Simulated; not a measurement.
How far is this TiAl from the hull?

These are results of an electronic-structure code, DFT PBE, scalar-relativistic, plane waves, PAW, not measurements. All cells share a 420 eV cutoff and Γ-centred k meshes spaced at most about 0.3 Å⁻¹ (about 0.25 or finer for metals, 2π included). No spin polarisation.

Energies over the elements count from the elements' standard structures at the same level, with no fitted energy shifts.

All energies are static (0 K, no zero-point motion).

The competitors are the elements and 7 reference phases of this chemical system (from databases or known types: Ti2Al, Ti3Al, Ti3Al5, Ti5Al11, TiAl, TiAl2, TiAl3), relaxed at the same level; other known phases may be missing.

The candidate was reached from: TiAl type (Pm-3m) distorted into a subgroup.

```xyz
2
Lattice="3.3617 0.0000 0.0000 0.0000 3.3617 0.0000 0.0000 0.0000 2.8842" Properties=species:S:1:pos:R:3 pbc="T T T"
Ti    0.0000    0.0000    1.4421
Al    1.6808    1.6808    0.0000
```

Question: Is it stable, and against what?

Answer: Not the lowest form: another structure of the same formula lies lower. Its formation energy is -0.273 eV/atom. The lowest competing phase at this composition is this:

```
phase       space group  source  share of atoms  ΔE_f (eV/atom)
 TiAl  P4/mmm (No. 123)     COD          1.0000          -0.406
```

The candidate lies 133 meV/atom above this phase. The guess has relaxed into a known cell: it matches a COD cell. It is metastable at best. Whether it is a true minimum wasn't tested by phonons. It has the tetragonally distorted caesium chloride type.
